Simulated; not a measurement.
# ZrC/CaO/ZrC under bias, part 3 of 4

What current flows through ZrC/CaO/ZrC, and is the curve linear and symmetric? Both electrodes are ZrC rock salt(001); the barrier is CaO rock salt(001) (non-polar). In the first transport cell, after relaxation, the nearest pair of electrode and barrier is Zr–O at 2.44 Å, along the normal, at the lower face and Zr–O at 2.44 Å, along the normal, at the upper one. All share a net of side 3.33 Å, which strains the lower electrode by +0.0 % and the barrier by -2.5 %, against typed lattice constants near PBE's. The first steps treat the bulk electrodes alone.

PBE DFT, plane waves, PAW files (the session's first sound run).

So far. Step 3 (Relaxing the interfaces): The largest force component on a free atom ends at 0.0088 eV/Å. At one or more of this run's solves the program warned of density in the dipole ramp over its bound, where dipole, forces and levels can be off.

## (4) Current under bias

This step: PBE DFT, plane waves, PAW files; current against voltage, self-consistent between two reservoirs.

System of this step: ZrC/CaO/ZrC. The cell holds 54 atoms: 24 C, 24 Zr, 3 O and 3 Ca. Cell: a = 3.330 Å, b = 3.330 Å, c = 75.648 Å, α = 90.0°, β = 90.0°, γ = 90.0°. Regions: left electrode, 24 atoms (12 C and 12 Zr); barrier, 6 atoms (3 O and 3 Ca); right electrode, 24 atoms (12 C and 12 Zr). Vacuum lies along c.

Under bias the potential drop changes the barrier, so density and potential are solved anew at each voltage between two reservoirs. The leads must hold the reservoirs as well as the screening charge.

input.yaml reads:

```yaml
crystal:
  lattice:
    - [3.33, 0.0, 0.0]
    - [0.0, 3.33, 0.0]
    - [0.0, 0.0, 75.6475757411]
  atoms:
    - { symbol: C, position: [0.5, 0.5, 0.0925343599] }
    - { symbol: Zr, position: [0.0, 0.0, 0.0925343599] }
    - { symbol: C, position: [0.0, 0.0, 0.1236463417] }
    - { symbol: Zr, position: [0.5, 0.5, 0.1236463417] }
    - { symbol: C, position: [0.5, 0.5, 0.1547583234] }
    - { symbol: Zr, position: [0.0, 0.0, 0.1547583234] }
    - { symbol: C, position: [0.0, 0.0, 0.1858703052] }
    - { symbol: Zr, position: [0.5, 0.5, 0.1858703052] }
    - { symbol: C, position: [0.5, 0.5, 0.2169822869] }
    - { symbol: Zr, position: [0.0, 0.0, 0.2169822869] }
    - { symbol: C, position: [0.0, 0.0, 0.2480942687] }
    - { symbol: Zr, position: [0.5, 0.5, 0.2480942687] }
    - { symbol: C, position: [0.5, 0.5, 0.2792062505] }
    - { symbol: Zr, position: [0.0, 0.0, 0.2792062505] }
    - { symbol: C, position: [0.0, 0.0, 0.3103182322] }
    - { symbol: Zr, position: [0.5, 0.5, 0.3103182322] }
    - { symbol: C, position: [0.5, 0.5, 0.341430214] }
    - { symbol: Zr, position: [0.0, 0.0, 0.341430214] }
    - { symbol: C, position: [0.0, 0.0, 0.3725421957] }
    - { symbol: Zr, position: [0.5, 0.5, 0.3725421957] }
    - { symbol: C, position: [0.5, 0.5, 0.4036541775] }
    - { symbol: Zr, position: [0.0, 0.0, 0.4036541775] }
    - { symbol: C, position: [0.0, 0.0, 0.4345642495] }
    - { symbol: Zr, position: [0.5, 0.5, 0.434569143] }
    - { symbol: O, position: [0.5, 0.5, 0.4668198529] }
    - { symbol: Ca, position: [0.0, 0.0, 0.4675166652] }
    - { symbol: O, position: [0.0, 0.0, 0.4999041827] }
    - { symbol: Ca, position: [0.5, 0.5, 0.5000958195] }
    - { symbol: O, position: [0.5, 0.5, 0.5331801457] }
    - { symbol: Ca, position: [0.0, 0.0, 0.5324833329] }
    - { symbol: C, position: [0.0, 0.0, 0.5654357509] }
    - { symbol: Zr, position: [0.5, 0.5, 0.5654308546] }
    - { symbol: C, position: [0.5, 0.5, 0.5963458225] }
    - { symbol: Zr, position: [0.0, 0.0, 0.5963458225] }
    - { symbol: C, position: [0.0, 0.0, 0.6274578043] }
    - { symbol: Zr, position: [0.5, 0.5, 0.6274578043] }
    - { symbol: C, position: [0.5, 0.5, 0.658569786] }
    - { symbol: Zr, position: [0.0, 0.0, 0.658569786] }
    - { symbol: C, position: [0.0, 0.0, 0.6896817678] }
    - { symbol: Zr, position: [0.5, 0.5, 0.6896817678] }
    - { symbol: C, position: [0.5, 0.5, 0.7207937495] }
    - { symbol: Zr, position: [0.0, 0.0, 0.7207937495] }
    - { symbol: C, position: [0.0, 0.0, 0.7519057313] }
    - { symbol: Zr, position: [0.5, 0.5, 0.7519057313] }
    - { symbol: C, position: [0.5, 0.5, 0.7830177131] }
    - { symbol: Zr, position: [0.0, 0.0, 0.7830177131] }
    - { symbol: C, position: [0.0, 0.0, 0.8141296948] }
    - { symbol: Zr, position: [0.5, 0.5, 0.8141296948] }
    - { symbol: C, position: [0.5, 0.5, 0.8452416766] }
    - { symbol: Zr, position: [0.0, 0.0, 0.8452416766] }
    - { symbol: C, position: [0.0, 0.0, 0.8763536583] }
    - { symbol: Zr, position: [0.5, 0.5, 0.8763536583] }
    - { symbol: C, position: [0.5, 0.5, 0.9074656401] }
    - { symbol: Zr, position: [0.0, 0.0, 0.9074656401] }
kpoints:
  mp_grid: { grid: [8, 8, 1] }
scf:
  occupations: { method: fermi_dirac, width: 0.1 }
  max_iter: 150
hamiltonian:
  xc: pbe
output:
  current_voltage:
    bias: [0.5, 1.5, -0.5, -1.5]
    kmesh: [16, 16]
    leads: [[10, 12], [42, 44]]
    electrode_ends: [23, 31]
  write_potential: true
  write_density: true
  volumetric_format: npy
  elf: true
```

Run with:

```sh
$ dft run input.yaml --threads 4 --pin off --max-ram 16384MiB --backend cpu --events-out ev --progress --plain --runs-dir out
```

Numbers of over 12 decimals in the logs are rounded to 6 here.

Log:

```text
[...]
Crystal: 54 atoms, lattice volume = 838.848 Å³
Basis set: ecut = 420 eV, 16509 PW (Γ)
Bands: 270, of which v1, the nominal top of the filled ones, is band 216 counted from 1 (215 counted from 0)
Symmetry: 8 space group operations
[...]
k-points: 15 of 64
[...]
SCF iter   1: F=—  HF=-113635.861086 eV  |F-HF|=—  |Δ(HF+E_count)|=         —  Δρ=2.37e-3  dr2=2.50e0  ethr=1.77e-3  ⟨swp⟩=13.3  Hψ=23007  notcnv=0  defer=61
[...]
SCF iter  10: F=-113635.797384 eV  HF=-113635.797384 eV  |F-HF|=2.57e-8  |Δ(HF+E_count)|=   1.06e-8  Δρ=1.37e-6  dr2=3.11e-8  ethr=2.31e-11  ⟨swp⟩=19.0  Hψ=16178  notcnv=0
SCF 1 converged in 10 iterations: F = -113635.797384 eV  dr2 = 3.11e-8
[...]
bias +0 V, iteration  1: dr2 8.53e-2 eV, mean Fermi level 11.4269 eV
bias +0 V, iteration  2: dr2 2.18e-2 eV, mean Fermi level 11.4281 eV
bias +0 V, iteration  3: dr2 6.68e-4 eV, mean Fermi level 11.4294 eV
bias +0 V, iteration  4: dr2 1.19e-5 eV, mean Fermi level 11.4303 eV
bias +0 V, iteration  5: dr2 2.46e-6 eV, mean Fermi level 11.4307 eV
bias +0 V, iteration  6: dr2 3.47e-7 eV, mean Fermi level 11.4310 eV
bias +0 V, iteration  7: dr2 8.43e-8 eV, mean Fermi level 11.4310 eV
bias +0.5 V, iteration  1: dr2 6.53e1 eV, mean Fermi level 11.4512 eV
bias +0.5 V, iteration  2: dr2 5.17e0 eV, mean Fermi level 11.4362 eV
bias +0.5 V, iteration  3: dr2 2.45e-1 eV, mean Fermi level 11.4314 eV
bias +0.5 V, iteration  4: dr2 3.52e-3 eV, mean Fermi level 11.4309 eV
bias +0.5 V, iteration  5: dr2 4.12e-4 eV, mean Fermi level 11.4303 eV
bias +0.5 V, iteration  6: dr2 5.86e-5 eV, mean Fermi level 11.4305 eV
bias +0.5 V, iteration  7: dr2 3.45e-5 eV, mean Fermi level 11.4305 eV
bias +0.5 V, iteration  8: dr2 3.08e-6 eV, mean Fermi level 11.4304 eV
bias +0.5 V, iteration  9: dr2 5.11e-7 eV, mean Fermi level 11.4305 eV
bias +0.5 V, iteration 10: dr2 1.04e-7 eV, mean Fermi level 11.4304 eV
bias +0.5 V, iteration 11: dr2 2.81e-8 eV, mean Fermi level 11.4304 eV
bias +1.5 V, iteration  1: dr2 6.82e1 eV, mean Fermi level 11.4529 eV
bias +1.5 V, iteration  2: dr2 2.25e1 eV, mean Fermi level 11.4410 eV
bias +1.5 V, iteration  3: dr2 2.07e0 eV, mean Fermi level 11.4356 eV
bias +1.5 V, iteration  4: dr2 1.13e-1 eV, mean Fermi level 11.4312 eV
bias +1.5 V, iteration  5: dr2 5.29e-3 eV, mean Fermi level 11.4308 eV
bias +1.5 V, iteration  6: dr2 5.10e-3 eV, mean Fermi level 11.4303 eV
bias +1.5 V, iteration  7: dr2 8.98e-4 eV, mean Fermi level 11.4302 eV
bias +1.5 V, iteration  8: dr2 1.73e-4 eV, mean Fermi level 11.4301 eV
bias +1.5 V, iteration  9: dr2 9.57e-5 eV, mean Fermi level 11.4301 eV
bias +1.5 V, iteration 10: dr2 2.77e-5 eV, mean Fermi level 11.4301 eV
bias +1.5 V, iteration 11: dr2 7.97e-6 eV, mean Fermi level 11.4301 eV
bias +1.5 V, iteration 12: dr2 8.31e-7 eV, mean Fermi level 11.4301 eV
bias +1.5 V, iteration 13: dr2 8.63e-8 eV, mean Fermi level 11.4301 eV
bias -0.5 V, iteration  1: dr2 1.76e-3 eV, mean Fermi level 11.4298 eV
bias -0.5 V, iteration  2: dr2 1.70e-4 eV, mean Fermi level 11.4298 eV
bias -0.5 V, iteration  3: dr2 3.87e-5 eV, mean Fermi level 11.4303 eV
bias -0.5 V, iteration  4: dr2 5.58e-6 eV, mean Fermi level 11.4304 eV
bias -0.5 V, iteration  5: dr2 6.87e-7 eV, mean Fermi level 11.4305 eV
bias -0.5 V, iteration  6: dr2 2.55e-7 eV, mean Fermi level 11.4305 eV
bias -0.5 V, iteration  7: dr2 1.05e-7 eV, mean Fermi level 11.4305 eV
bias -0.5 V, iteration  8: dr2 1.85e-8 eV, mean Fermi level 11.4305 eV
bias -1.5 V, iteration  1: dr2 6.87e1 eV, mean Fermi level 11.4535 eV
bias -1.5 V, iteration  2: dr2 2.59e1 eV, mean Fermi level 11.4427 eV
bias -1.5 V, iteration  3: dr2 1.50e0 eV, mean Fermi level 11.4343 eV
bias -1.5 V, iteration  4: dr2 6.81e-2 eV, mean Fermi level 11.4314 eV
bias -1.5 V, iteration  5: dr2 7.01e-3 eV, mean Fermi level 11.4309 eV
bias -1.5 V, iteration  6: dr2 5.34e-3 eV, mean Fermi level 11.4305 eV
bias -1.5 V, iteration  7: dr2 6.93e-4 eV, mean Fermi level 11.4304 eV
bias -1.5 V, iteration  8: dr2 1.88e-4 eV, mean Fermi level 11.4303 eV
bias -1.5 V, iteration  9: dr2 9.41e-5 eV, mean Fermi level 11.4302 eV
bias -1.5 V, iteration 10: dr2 2.97e-5 eV, mean Fermi level 11.4302 eV
bias -1.5 V, iteration 11: dr2 5.93e-6 eV, mean Fermi level 11.4302 eV
bias -1.5 V, iteration 12: dr2 5.53e-7 eV, mean Fermi level 11.4302 eV
bias -1.5 V, iteration 13: dr2 5.45e-8 eV, mean Fermi level 11.4302 eV
transmission: 244 of 2430 steps passed
transmission: 486 of 2430 steps passed
[...]
transmission: 2430 of 2430 steps passed
WARN: The output density's exchange-correlation potential varies sharply where the density is thin. Do not read a vacuum level from v_tot or v_xc, or from such a field of the output density. On a cell that repeats whose density bears no net charge and no dipole along the vacuum's axis use v_es (v_loc + v_h of the components); under efield.dipole_correction with no amplitude use v_es + v_field, which holds any externa [...]
SCF converged after 10 iterations
Free energy (F): -113635.797384 eV
[...]
Internal energy: -113635.561870 eV  (E = F + TS)
E sigma→0 (E₀):  -113635.679627 eV
Entropy (-TS):   -0.235514 eV (-4.361 meV/atom)
Fermi energy:    11.420215 eV
[...]
--- Band table (eV; the first three rows and the last of 15) ---
  k-point 0: bands = [... 212 lower, 11.4604, 11.4604, 11.5513, 11.5513, 11.5541, 11.5541, 11.7429, 11.7454, ... 50 higher]
  k-point 1: bands = [... 212 lower, 11.2929, 11.3102, 11.3422, 11.3428, 11.8155, 11.8158, 11.8233, 11.8237, ... 50 higher]
  k-point 2: bands = [... 212 lower, 10.2296, 10.2436, 10.3954, 10.4077, 12.9461, 12.9465, 12.9894, 12.9902, ... 50 higher]
  k-point 14: bands = [... 212 lower, 11.1763, 11.1763, 11.1767, 11.1767, 11.4142, 11.4360, 11.5916, 11.5919, ... 50 higher]
--- Current–voltage curve ---
  leads      : [10, 12] from 7.00 to 30.54 and [42, 44] from 45.11 to 68.65 Å, reservoirs outside 21.98 and 53.67
  electrodes : end at 32.87 and 42.77 Å
  density    : 396 bands, filled at a thermal energy of 1.000e-1 eV; current at 300 K
  bias (V)   current (A)   every other point   every other energy   edges, levels   drop (V)   electrons moved   misfit (meV)   iterations
        +0      0.0000e0            0.0000e0             0.0000e0        0.0000e0     +0.000            0.00e0           48.1   7
      +0.5     7.3111e-8           4.5563e-8            7.3109e-8      6.3761e-10     +0.493           6.36e-3           47.7   11
      +1.5     4.4987e-7           3.0279e-7            4.5222e-7       1.3454e-8     +1.474           1.88e-2           46.1   13
      -0.5    -7.3271e-8          -4.5668e-8           -7.3281e-8       1.0888e-9     -0.493          -6.37e-3           47.2   8
      -1.5    -4.3509e-7          -2.7798e-7           -4.3561e-7      1.9601e-10     -1.474          -1.89e-2           45.7   13
  At 0 V the conductance is 2.2578e-7 S, 2.0361e12 S/m².
```

Run time: 87 min. Hardware: 4 threads of Arm Neoverse V1, shared host; peak memory 9.4 GiB.

This step gave:

* free energy: -113635.7974 eV
* Fermi energy: 11.42 eV
* conductance at zero bias: 2.04e12 S/m²

Checks by voltage:

| bias (V) | current density (ampere/m²) | current on every other mesh point (ampere) | drop across the junction (V) | electrons moved | electrons in bound states | misfit, lower lead (eV) | misfit, upper lead (eV) | iterations |
| --- | --- | --- | --- | --- | --- | --- | --- | --- |
| -1.5 | -3.92e12 | -2.78e-7 | -1.474 | -0.01887 | 0.001197 | 0.04465 | 0.0457 | 13 |
| -0.5 | -6.61e11 | -4.57e-8 | -0.4926 | -0.006366 | 3.09e-4 | 0.04715 | 0.04723 | 8 |
| 0 | 0 | 0 | 0 | 0 | 0 | 0.04813 | 0.04763 | 7 |
| 0.5 | 6.59e11 | 4.56e-8 | 0.4926 | 0.006362 | 3.11e-4 | 0.04775 | 0.04668 | 11 |
| 1.5 | 4.06e12 | 3.03e-7 | 1.474 | 0.01882 | 0.001199 | 0.04613 | 0.04435 | 13 |

Cell area 11.089 Å^2. The current through one cell by bias:

| bias (V) | current through one cell (nA) |
| --- | --- |
| -1.50 | -435 |
| -0.50 | -73.3 |
| 0.00 | 0 |
| 0.50 | 73.1 |
| 1.50 | 450 |

Bias 0 V. The transmission and channels, zone mean by energy, zero at the mean Fermi level:

| energy (eV) | transmission | channels, left | channels, right |
| --- | --- | --- | --- |
| -0.259 | 0.00542 | 0.391 | 0.391 |
| -0.233 | 0.00543 | 0.391 | 0.391 |
| -0.207 | 0.00540 | 0.359 | 0.359 |
| -0.181 | 0.00539 | 0.359 | 0.359 |
| -0.155 | 0.00541 | 0.344 | 0.344 |
| -0.129 | 0.00552 | 0.359 | 0.359 |
| -0.103 | 0.00514 | 0.359 | 0.359 |
| -0.078 | 0.00518 | 0.344 | 0.344 |
| -0.052 | 0.00493 | 0.359 | 0.359 |
| -0.026 | 0.00177 | 0.312 | 0.312 |
| 0.000 | 0.00211 | 0.281 | 0.281 |
| 0.026 | 0.00277 | 0.312 | 0.312 |
| 0.052 | 0.00231 | 0.305 | 0.305 |
| 0.078 | 0.00238 | 0.336 | 0.336 |
| 0.103 | 0.00243 | 0.398 | 0.398 |
| 0.129 | 0.00337 | 0.352 | 0.352 |
| 0.155 | 0.00443 | 0.352 | 0.352 |
| 0.181 | 0.00293 | 0.352 | 0.352 |
| 0.207 | 0.00264 | 0.352 | 0.352 |
| 0.233 | 0.00264 | 0.383 | 0.414 |
| 0.259 | 0.00277 | 0.445 | 0.445 |

Bias 1.5 V. Transmission and channels, zone mean against energy, zero at the mean Fermi level:

| energy (eV) | transmission | channels, left | channels, right |
| --- | --- | --- | --- |
| -1.034 | 0.00545 | 1.93 | 0.391 |
| -0.982 | 0.00560 | 1.77 | 0.391 |
| -0.931 | 0.00562 | 1.62 | 0.359 |
| -0.879 | 0.00572 | 1.62 | 0.344 |
| -0.801 | 0.00639 | 1.48 | 0.344 |
| -0.776 | 0.00711 | 1.48 | 0.359 |
| -0.750 | 0.00298 | 1.52 | 0.297 |
| -0.698 | 0.00274 | 1.42 | 0.312 |
| -0.646 | 0.00277 | 1.39 | 0.336 |
| -0.595 | 0.00307 | 1.30 | 0.352 |
| -0.543 | 0.00341 | 1.23 | 0.352 |
| -0.465 | 0.00618 | 1.27 | 0.445 |
| -0.414 | 0.00553 | 1.12 | 0.508 |
| -0.362 | 0.00499 | 1.09 | 0.555 |
| -0.310 | 0.00690 | 1.06 | 0.477 |
| -0.259 | 0.00764 | 1.05 | 0.508 |
| -0.233 | 0.00800 | 0.953 | 0.508 |
| -0.207 | 0.00760 | 1.02 | 0.508 |
| -0.129 | 0.00505 | 0.891 | 0.492 |
| -0.078 | 0.00411 | 0.844 | 0.680 |
| -0.026 | 0.00500 | 0.906 | 0.680 |
| 0.000 | 0.00564 | 0.781 | 0.648 |
| 0.026 | 0.00731 | 0.75 | 0.680 |
| 0.078 | 0.0104 | 0.75 | 0.680 |
| 0.103 | 0.0109 | 0.75 | 0.680 |
| 0.129 | 0.00879 | 0.719 | 0.695 |
| 0.207 | 0.00257 | 0.672 | 0.730 |
| 0.259 | 0.00150 | 0.547 | 0.762 |
| 0.310 | 0.00109 | 0.516 | 0.762 |
| 0.362 | 7.5e-4 | 0.469 | 0.797 |
| 0.414 | 6.3e-4 | 0.422 | 1 |
| 0.465 | 6.2e-4 | 0.391 | 0.969 |
| 0.543 | 5.6e-4 | 0.359 | 0.953 |
| 0.595 | 5.5e-4 | 0.344 | 0.984 |
| 0.646 | 0.00107 | 0.359 | 1.02 |
| 0.698 | 9.5e-4 | 0.359 | 1.03 |
| 0.750 | 8.8e-4 | 0.281 | 1.02 |
| 0.801 | 0.00159 | 0.336 | 0.984 |
| 0.879 | 0.00263 | 0.352 | 1.14 |
| 0.931 | 0.00271 | 0.352 | 1.16 |
| 0.982 | 0.00313 | 0.414 | 1.16 |
| 1.034 | 0.00487 | 0.445 | 1.19 |

Bias -1.5 V. The transmission and channels, zone mean by energy, zero at the mean Fermi level:

| energy (eV) | transmission | channels, left | channels, right |
| --- | --- | --- | --- |
| -1.034 | 0.00561 | 0.391 | 1.93 |
| -0.931 | 0.00579 | 0.359 | 1.62 |
| -0.827 | 0.00705 | 0.359 | 1.55 |
| -0.776 | 0.00798 | 0.359 | 1.48 |
| -0.750 | 0.00293 | 0.297 | 1.52 |
| -0.646 | 0.00280 | 0.336 | 1.39 |
| -0.543 | 0.00347 | 0.352 | 1.23 |
| -0.465 | 0.00610 | 0.445 | 1.25 |
| -0.439 | 0.00560 | 0.445 | 1.12 |
| -0.336 | 0.00635 | 0.477 | 1.08 |
| -0.259 | 0.00742 | 0.508 | 1.05 |
| -0.233 | 0.00758 | 0.508 | 0.953 |
| -0.155 | 0.00525 | 0.492 | 0.922 |
| -0.052 | 0.00458 | 0.711 | 0.844 |
| 0.000 | 0.00646 | 0.648 | 0.781 |
| 0.052 | 0.00981 | 0.680 | 0.75 |
| 0.078 | 0.0107 | 0.680 | 0.75 |
| 0.155 | 0.00422 | 0.695 | 0.703 |
| 0.259 | 0.00132 | 0.762 | 0.547 |
| 0.336 | 8.8e-4 | 0.793 | 0.484 |
| 0.439 | 5.8e-4 | 0.953 | 0.391 |
| 0.543 | 5.5e-4 | 0.953 | 0.359 |
| 0.646 | 0.00103 | 1.02 | 0.359 |
| 0.750 | 8.6e-4 | 1.02 | 0.281 |
| 0.827 | 0.00169 | 0.984 | 0.336 |
| 0.931 | 0.00264 | 1.16 | 0.352 |
| 1.034 | 0.00467 | 1.19 | 0.445 |

Hartree potential energy less that at 0 V, planar mean against z:

| z (Å) | 0.5 V (eV) | 1.5 V (eV) | -0.5 V (eV) | -1.5 V (eV) |
| --- | --- | --- | --- | --- |
| 0 | -0.00144 | -5.4e-4 | -0.00142 | -4.2e-4 |
| 5 | 0.224 | 0.674 | -0.225 | -0.673 |
| 10 | 0.247 | 0.743 | -0.248 | -0.743 |
| 15 | 0.248 | 0.746 | -0.248 | -0.744 |
| 20 | 0.247 | 0.742 | -0.245 | -0.732 |
| 25 | 0.246 | 0.737 | -0.246 | -0.735 |
| 30 | 0.240 | 0.711 | -0.240 | -0.720 |
| 35 | 0.159 | 0.465 | -0.159 | -0.477 |
| 40 | -0.142 | -0.423 | 0.142 | 0.417 |
| 45 | -0.239 | -0.717 | 0.238 | 0.707 |
| 50 | -0.246 | -0.734 | 0.246 | 0.734 |
| 55 | -0.244 | -0.730 | 0.248 | 0.742 |
| 60 | -0.248 | -0.741 | 0.249 | 0.746 |
| 65 | -0.249 | -0.744 | 0.248 | 0.744 |
| 70 | -0.241 | -0.722 | 0.240 | 0.722 |
| 75 | -0.0317 | -0.0916 | 0.0290 | 0.0907 |

ELF in the ca plane at fractional y = 0.000, with atoms of Zr and C and Ca and O within 0.2 Å of it. It is the smooth field of the valence electrons, not physical close to the nuclei.

Values, 5 rows by 16 columns, each cell a mean:
```
0.46 0.71 0.64 0.48 0.75 0.36 0.76 0.57 0.59 0.63 0.44 0.66 0.47 0.66 0.67 0.43
0.33 0.16 0.14 0.23 0.46 0.14 0.19 0.12 0.44 0.59 0.26 0.23 0.16 0.51 0.54 0.17
0.20 0.03 0.03 0.06 0.10 0.05 0.03 0.04 0.26 0.29 0.21 0.15 0.17 0.25 0.25 0.18
0.39 0.33 0.29 0.33 0.65 0.21 0.38 0.24 0.53 0.71 0.30 0.40 0.22 0.62 0.66 0.22
0.47 0.76 0.70 0.50 0.66 0.39 0.80 0.63 0.58 0.47 0.49 0.56 0.52 0.61 0.58 0.50
```
Columns run along c (16.0 Å, from fractional 0.44 to 0.66 of the cell), rows up along a (3.3 Å). Atoms in or near the plane, at fractional coordinates: Ca at (0.47, 0.00), O at (0.50, 0.00), Ca at (0.53, 0.00), C at (0.57, 0.00), Zr at (0.60, 0.00), C at (0.63, 0.00).

Valence density in the ca plane at fractional y = 0.000, with atoms of Zr and C and Ca and O within 0.2 Å of it. It is the smooth field of the valence electrons, not physical close to the nuclei.

Values in e/Å³, 5 rows by 16 columns, each cell a mean:
```
0.0 0.0 0.0 0.0 0.0 0.0 1.8 2.5 0.5 1.3 0.5 2.7 1.7 0.7 1.1 0.7
0.0 0.0 0.0 0.0 0.0 0.0 0.3 0.4 0.2 0.4 0.2 0.4 0.3 0.2 0.3 0.2
0.0 0.0 0.0 0.0 0.0 0.0 0.1 0.2 0.1 0.2 0.1 0.2 0.1 0.1 0.2 0.1
0.0 0.0 0.0 0.0 0.0 0.0 0.6 0.8 0.3 0.5 0.2 0.9 0.5 0.3 0.5 0.3
0.0 0.0 0.0 0.0 0.0 0.0 2.3 2.9 0.6 1.5 0.6 3.1 2.1 0.9 1.3 0.9
```
Columns run along c (16.0 Å, from fractional 0.00 to 0.21 of the cell), rows up along a (3.3 Å). Atoms in or near the plane, at fractional coordinates: Zr at (0.09, 0.00), C at (0.12, 0.00), Zr at (0.15, 0.00), C at (0.19, 0.00).

Electrostatic potential energy in the ca plane at fractional y = 0.000, with atoms of Zr and C and Ca and O within 0.2 Å of it. With pseudopotentials it is smooth inside the atoms' cores, unlike the true potential.

Values in eV, 5 rows by 16 columns, each cell a mean:
```
 -3 -13  -4 -45   0 -17   3  -8 -30   9 -14   7 -15 -24  10 -22
 13  12  10   1  11  12  13   9   5  12  13  13   8   6  13  12
 13  13  13  11  13  13  13  13  11  12  12  12  12  12  13  13
 11  10   7 -10   9   9  12   6  -2  11  10  12   3   0  13   9
-10 -24  -8 -54  -4 -30  -3 -14 -40   7 -25   4 -22 -33   8 -38
```
Columns run along c (16.0 Å, from fractional 0.36 to 0.57 of the cell; values clipped at the 3rd and 97th percentile), rows up along a (3.3 Å). Atoms in or near the plane, at fractional coordinates: C at (0.37, 0.00), Zr at (0.40, 0.00), C at (0.43, 0.00), Ca at (0.47, 0.00), O at (0.50, 0.00), Ca at (0.53, 0.00), C at (0.57, 0.00).

All 5 points reached self-consistency. On every other mesh point the currents change by up to 38 %. The leads' potential repeats within 48 meV, on the large side, so longer leads could move the currents.

(Part 3 of 4 ends here.)

[Logs are printed without paths, hosts, clocks, repeated set-up lines and the standing remarks that a program may print on its own settings, such as how far it seeks lower states.]

[Hosts, paths, dates, database ids (printed as entryN), source tags and the programs' standing remarks are cut or masked in the printed files.]
